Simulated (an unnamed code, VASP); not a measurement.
One calculation of SnS, two programs

```
Sn S
1.0
     0.00000    3.24013    3.24013
     3.24013    0.00000    3.24013
     3.24013    3.24013    0.00000
Sn S
1 1
Cartesian
  0.0000 0.0000 0.0000
  1.6201 1.6201 1.6201
```

Alike in both runs: task single point; functional r2SCAN; k mesh 3 × 3 × 3; no spin polarisation.

```csv
,VASP,unnamed code
version,VASP 6.6.1,unnamed code
potentials or method,"VASP PAW PBE potentials, release 64 (Sn_d, S)",plane waves
plane-wave cutoff (eV),520,500
occupations,"gaussian, width 0.01 eV",fixed
valence electrons in the cell,20,20
```

```csv
,VASP,unnamed code,unnamed code less VASP
gap on the k mesh at the Fermi level (eV),0.98,0.98,-0.001
pressure (GPa),-0.8,-0.8,+0.02
```

Caveats: the k mesh is coarse (spacing up to 0.56 Å⁻¹), so the values aren't converged; the PAW data sets were made with another functional, which shifts forces and pressure a little (VASP); spin-orbit coupling is left out, which moves the levels of the heavy elements; an odd mesh through Γ misses points on the zone boundary, where band edges often lie.

How long it took:

|  | VASP | unnamed code |
| --- | --- | --- |
| wall time | not given | 1.7 s |
| run on | 1 core | 4 threads |
| processor | Intel Xeon Platinum 8488C (Sapphire Rapids) | Arm Neoverse N1 |
| launch command | `mpirun -np 1 vasp_std > vasp.out` | `dft run input.yaml --threads 4 --pin off --max-ram 3686MiB --backend cpu --events-out ev --progress --plain --runs-dir out` |

Each time is that of a single run on a shared host, so it is rough. A run may also have computed things that aren't shown. The unnamed code was a development build.
